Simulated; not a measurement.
**Si: vibrational free energy, entropy and heat capacity**

Level of theory: DFT PBE, scalar-relativistic, plane waves, PAW. Plane waves to 420 eV; Γ-centred k mesh 6×6×10; fixed occupations. No spin polarisation. Phonons by linear response, acoustic sum rule imposed.

Equilibrium structure at this level:
```yaml
crystal:
  lattice:
    - [3.24067, -6.70546, 0.00000]
    - [3.24067, 6.70546, 0.00000]
    - [0.00000, 0.00000, 3.85939]
  atoms:
    - { symbol: Si, position: [0.14857, 0.48391, 0.00000] }
    - { symbol: Si, position: [0.85143, 0.51609, 0.00000] }
    - { symbol: Si, position: [0.51609, 0.85143, 0.00000] }
    - { symbol: Si, position: [0.48391, 0.14857, 0.00000] }
    - { symbol: Si, position: [0.90450, 0.72668, 0.50000] }
    - { symbol: Si, position: [0.09550, 0.27332, 0.50000] }
    - { symbol: Si, position: [0.27332, 0.09550, 0.50000] }
    - { symbol: Si, position: [0.72668, 0.90450, 0.50000] }
```

It was reached by relaxing an invented guess, and it needn't be the stable form of this composition. The q mesh is coarse, so values between its points are rough. The run warned that its linear response isn't converged on this k mesh, so dielectric tensors, Born charges and infrared intensities are rough, and the frequencies may be too. This form isn't the element's ground state: it lies 60 meV/atom above the standard structure at this level.

Force constants from linear response on a 1×1×2 q mesh, interpolated to a fine mesh.

Question: Give the zero-point energy per atom.

Answer: 59.1 meV.

Question: How large are the vibrational entropy and heat capacity at 300 K?

Answer: S = 2.45 k_B and C_V = 2.43 k_B per atom, 81 % of the Dulong–Petit value.

Question: Tabulate them against temperature.

Answer:
```tsv
T (K)	F_vib (meV/atom)	S (k_B/atom)	C_V (k_B/atom)
100	57.5	0.56	0.97
200	48.4	1.56	1.95
300	31.0	2.45	2.43
400	6.6	3.19	2.65
500	-23.6	3.79	2.77
600	-58.5	4.30	2.83
700	-97.5	4.74	2.88
800	-140.1	5.13	2.90
900	-185.8	5.47	2.92
1000	-234.3	5.78	2.94
```

Time and hardware: the PBE phonon run behind this took 24 min of wall time on one thread of Arm Neoverse V1, with a peak memory of 1.7 GiB. The command was `dft run input.yaml --threads 1 --pin off --max-ram 2560MiB --backend cpu --events-out ev --progress --plain --runs-dir out`. The host was shared, so the time is rough. The program was a development build.
